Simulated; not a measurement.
Notes on ScInF

```yaml
crystal:
  lattice:
    - [5.91230, 0.00000, 0.00000]
    - [0.00000, 5.88942, 0.00000]
    - [-1.01177, 0.00000, 5.91913]
  atoms:
    - { symbol: Sc, position: [0.30785, 0.02654, 0.21255] }
    - { symbol: Sc, position: [0.69215, 0.52654, 0.28745] }
    - { symbol: Sc, position: [0.69215, 0.97346, 0.78745] }
    - { symbol: Sc, position: [0.30785, 0.47346, 0.71255] }
    - { symbol: F, position: [0.45597, 0.75310, 0.48786] }
    - { symbol: F, position: [0.54403, 0.25310, 0.01214] }
    - { symbol: F, position: [0.54403, 0.24690, 0.51214] }
    - { symbol: F, position: [0.45597, 0.74690, 0.98786] }
    - { symbol: In, position: [0.05622, 0.32448, 0.34253] }
    - { symbol: In, position: [0.94378, 0.82448, 0.15747] }
    - { symbol: In, position: [0.94378, 0.67552, 0.65747] }
    - { symbol: In, position: [0.05622, 0.17552, 0.84253] }
```

Method: r2SCAN, no spin polarisation; PAW, plane waves to 500 eV, 5×5×5 Γ-centred mesh, fermi-dirac occupations (width 0.1 eV), atoms fixed.

(1) Is the cell too large or too small?

(2) Is there a gap?

(3) Give the Bader charges.

(4) Which atom feels the largest force, and which way?

Origin: a known structure type with other elements, at an estimated volume, so it need not be a known compound. Caveats: many states at the Fermi level without spin polarisation, so a magnetic state may lie lower; atoms or cell far from equilibrium.

## Answers

(1) The pressure is 22.1 GPa (compression positive), so with the atoms held at these fractions the cell would first expand; the forces are large, so a full relaxation may end otherwise. The principal stresses 6.4, 13.7, 46.2 GPa differ, so its shape would change too.

(2) It is a metal, with about 8.8 states/eV a cell as the mean within 0.25 eV of the Fermi level, mostly Sc d (50 %) and In p (38 %).

(3) Bader charges in e: Sc +1.55, In -0.64, F -0.91. In the mean Sc gives up most and F takes most.

(4) The largest is on Sc2 (and as large on other atoms): 7.25 eV/Å, components (-7.07, -0.52, -1.51). It makes 64° with the line to a nearest neighbour, F6 at 2.37 Å.

Timing: the run behind this (12 atoms in its input) needed 2.8 min on one thread (processor not recorded). The program was a development build.
